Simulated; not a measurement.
**K8OF7: reading a single point**

```xyz
16
Lattice="0.0000 5.3839 5.3839 5.3839 0.0000 5.3839 5.3839 5.3839 0.0000" Properties=species:S:1:pos:R:3 pbc="T T T"
K     0.0000    0.0000    0.0000
K     2.6920    2.6920    0.0000
K     2.6920    0.0000    2.6920
K     5.3839    2.6920    2.6920
K     0.0000    2.6920    2.6920
K     2.6920    5.3839    2.6920
K     2.6920    2.6920    5.3839
K     5.3839    5.3839    5.3839
F     2.6920    2.6920    2.6920
F     5.3839    5.3839    2.6920
F     5.3839    2.6920    5.3839
F     8.0759    5.3839    5.3839
F     2.6920    5.3839    5.3839
F     5.3839    8.0759    5.3839
F     5.3839    5.3839    8.0759
O     8.0759    8.0759    8.0759
```

Single point with r2SCAN, collinear spin. Cutoff 500 eV, PAW datasets, 3×3×3 Γ-centred k mesh, fermi-dirac filling (width 0.1 eV).

Magnetic state (reached from a saved solution, and it need not be the lowest): O16 up.

Task: Metal or insulator? Give the gap.

Result: The gap on the k mesh is 1.84 eV; the mesh may miss the band edges, so the true gap of this level can be smaller.

Task: Where is the largest force?

Result: The largest is on K5 (and as large on other atoms): 0.22 eV/Å, components (0.22, 0.00, 0.00). It makes 0° with the line to a nearest neighbour, F9 at 2.69 Å, pointing towards it.

Task: Give the spin moments.

Result: O16 +0.97 μB of spin moment in Bader basins; net size 1.00 μB a cell.

Task: Is it stable against the elements?

Result: -2.66 eV an atom against the elements' usual phases (free molecules for gases, crystals otherwise, with no correction for O₂ or N₂), so it is bound against them; other compounds may still compete. Relaxing would lower it.

Task: Describe some of the short contacts.

Result: K–F at 2.69 Å: least valence density 0.11 e/Å³ and ELF 0.03 there, a closed-shell (ionic or weak) contact. K–O at 2.69 Å: least valence density 0.14 e/Å³ and ELF 0.04 there, a closed-shell (ionic or weak) contact. These are pseudo-fields; inside the PAW spheres they differ from the all-electron ones.

Origin: a cell with a point defect, so it need not be a known compound. Caveats: the state breaks the symmetry of the cell; an odd or shifted mesh can miss the band edges, so this level's true gap may be smaller.

The run behind this (16 atoms in its input) took 99 s on 2 threads (processor not recorded). The program was a development build.
